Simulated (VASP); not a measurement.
Here is a VASP 6.6.1 calculation.

INCAR

```
SYSTEM = BaPbF2
PREC = Accurate ; ENCUT = 520
EDIFF = 1E-6 ; ISMEAR = 0
SIGMA = 0.1 ; LREAL = .False.
LASPH = .True. ; NELM = 100
ALGO = Normal ; ISIF = 2
LWAVE = .False. ; LCHARG = .False.
GGA = PE ; NBANDS = 27
```

KPOINTS

```
Automatic mesh
0
Gamma
  4 4 4
  0 0 0
```

Contents of POSCAR:

```
BaPbF2
1.0
    3.9187268300      0.0000000000      0.0000000000
    0.0000000000      3.9187268300      0.0000000000
    0.0000000000      0.0000000000      5.5419224800
Ba Pb F
1 1 2
Direct
    0.5000000000      0.5000000000      0.0000000000
    0.0000000000      0.0000000000      0.5000000000
    0.0000000000      0.0000000000      0.0000000000
    0.5000000000      0.5000000000      0.5000000000
```

Potentials or basis: VASP PAW PBE potentials, release 64 (Ba_sv, Pb_d, F).

The run is started by

```console
$ cat potpaw_PBE.64/Ba_sv/POTCAR potpaw_PBE.64/Pb_d/POTCAR potpaw_PBE.64/F/POTCAR > POTCAR
$ mpirun -np 1 vasp_std > vasp.out
```

Task: Predict the band gap on the k mesh.

Result: None (metal or under the smearing width).

Task: Estimate the pressure.

Result: 5.5 GPa.

Stress tensor (GPa, compression positive):
```
4.52 0.00 0.00
0.00 4.52 0.00
0.00 0.00 7.42
```

Caveat: the k mesh is coarse (spacing up to 0.40 Å⁻¹), so the values aren't converged. The run has no spin-orbit coupling, so splittings on Ba, Pb are missing.

Time and hardware: the PBE single point behind this (4 atoms in its input) took 60 s (wall time) on one MPI rank of Intel Xeon Platinum 8375C (Ice Lake). The host was shared with other jobs, which can slow a run.
